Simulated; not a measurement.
**Calculated gradients around a point defect for ZrO2 with Br replacing O**

Defect: Br replacing O, cell charge +1, 48 atoms; a supercell of ZrO2 (space group Pca2_1) built from a structure deposited in the COD, with the ions relaxed around the defect (PBE).

```xyz
48
Lattice="-5.2600 5.0680 5.0770 5.2600 -5.0680 5.0770 5.2600 5.0680 -5.0770" Properties=species:S:1:pos:R:3 pbc="T T T"
Zr    5.0762    3.7101    3.8533
Zr    5.1134    4.1614   -1.7943
Zr    5.1596   -1.3148    3.7820
Zr   -0.1474    3.7338    3.8581
Zr    0.2490    1.5161    1.1660
Zr    0.0754    1.2625    6.2728
Zr    0.0586    6.4752    1.3156
Zr    5.6829    1.2417    1.5992
Zr    2.5344    1.3019    3.7962
Zr    2.3312    1.2328   -1.5149
Zr    7.7620    1.3668   -1.2578
Zr    2.4887    6.4951   -1.0863
Zr    2.7715    3.8290    1.3450
Zr    2.6028    3.7639    6.1420
Zr   -2.4748    3.7396    6.3839
Zr    2.8584   -1.4158    6.3695
O     3.2747    4.6515    4.3329
O     3.4635    4.8502   -0.4610
O     3.3723   -0.3579    4.6018
O    -1.9879    4.6931    4.5434
O     1.6773    0.2102    2.1267
O     1.8659    0.2780    6.9384
O     1.8444    5.4643    2.0252
O     7.1998    0.1597    2.3615
O     0.7627    0.2886    4.5388
O    -4.5771    5.4596    4.4551
O     0.8864    5.1126    4.9413
O     0.6935    5.4585   -0.4553
O     4.5422    4.6982    2.0389
O     4.4247    4.8577   -3.5126
O     4.4291   -0.2770    2.1044
O    -0.7618    4.8307    2.1725
Br    4.3139    2.2288   -0.2371
O     4.0053    2.3331    5.0206
O    -1.2243    2.4172    5.1081
O     4.1428   -2.6705    5.0227
O     1.2709    2.7944    2.4906
O     6.3238   -2.4211    2.4188
O     6.3987    2.6952   -2.4051
O     6.5858    2.7568    2.6979
O     1.5134    2.7619   -0.0900
O     1.3907    2.5678    4.9828
O     1.3493    7.8359    0.1356
O     6.9080    2.4299    0.2441
O     3.8854    2.3228    2.4984
O    -1.5789    7.6030    2.3648
O    -1.4828    2.3522    7.6018
O    -1.3334    2.2829    2.5548
```

Atoms are numbered from 1 in the order listed; like atoms form one site, named after its first atom.

The defect sits at fractional position (0.1965, 0.3867, 0.6300).

Computed with an electronic-structure code: DFT, r2SCAN, plane waves and PAW, scalar-relativistic, 500 eV cutoff, Γ-centred 3×3×3 k-points, Fermi–Dirac smearing 0.01 eV, cell charge +1.

Conventions: |V_zz| ≥ |V_yy| ≥ |V_xx|, η = (V_xx − V_yy)/V_zz, C_Q = eQV_zz/h.

Moments used: Q(79Br) = 308.7 mb; Q(91Zr) = -176.0 mb; Q(17O) = -25.58 mb.

The last gradient column comes from a run on the pure host: its own cell of 12 atoms at the same lattice, r2SCAN, 5×5×5 k-points, ions relaxed with PBE. Small differences can come from the two k-meshes.

(1) List the sites by distance from the defect with their parameters.

## Answers

(1) The run is not spin-polarised.

```
site  atoms alike  distance (Å)  V_zz (10²¹ V/m²)     η  C_Q (MHz)  V_zz (η) in the pure host
  Br            1          0.00             -6.87  0.60      -51.3              O 2.22 (0.22)
 Zr8            1          2.49              9.38  0.98      -39.9                4.49 (0.82)
Zr10            1          2.56              7.05  0.52      -30.0                4.49 (0.82)
 O46            1          2.57             -2.96  0.55       1.83                2.22 (0.22)
 Zr2            1          2.61            -12.74  0.77       54.2                4.49 (0.82)
 O44            1          2.65             -1.59  0.89      0.983                2.22 (0.22)
Zr13            1          2.73             -7.95  0.45       33.8                4.49 (0.82)
 O18            1          2.76              3.49  0.63      -2.16               -2.62 (0.66)
 O45            1          2.77              2.63  0.41      -1.62                2.22 (0.22)
Zr11            1          3.70             10.64  0.42      -45.3                4.49 (0.82)
 Zr3            1          4.79             -5.88  0.62       25.0                4.49 (0.82)
 O48            1          5.52             -1.88  0.44       1.17                2.22 (0.22)
```

The nearest sites are listed, then the nearest (where missing) and the farthest of each element, and those where the tensor moves most: 12 of 48 sites, with |V_zz| up to 8.86 on the others.

Against the pure host, among the host's own atoms, the gradient tensor moves most on Zr2 at 2.61 Å, by 14.09 along its most changed direction (V_zz from 4.49 to -12.74, now along another axis); on O48, the farthest listed (5.52 Å), it moves by 1.59. On Zr10, O46, Zr2, O44, Zr13, O18, Zr11, Zr3 and O48 the largest value lies along another axis than in the host, so the two V_zz can't be compared directly.

The impurity has 4 Zr at 2.49–2.73 Å.

The defect repeats with the cell of 48 atoms, so it feels its images. O48 lies about as near to a second image as to the first, so V_zz and η there (zeros too) aren't those beside a lone defect. A uniform background compensates the cell's charge. Without spin–orbit coupling (the program notes it for Zr) the gradients can shift by some per cent, and by up to a factor of two, as the program warns. The cell keeps the host's lattice, and with the defect in it the r2SCAN pressure is 12 GPa (in a charged cell this depends on the convention for the mean potential). Where η is near 1 the sign of V_zz means little.

Of two timed runs behind this (inputs of 12 to 48 atoms), the shorter needed 76 s of wall time and the longer 3.5 min, on 1 to 4 threads of Arm Neoverse V1. Launch command of the longer: `dft run input.yaml --threads 4 --pin off --max-ram 8192MiB --backend cpu --events-out ev --progress --plain --runs-dir out`. The machines were shared, and the program was a development build.
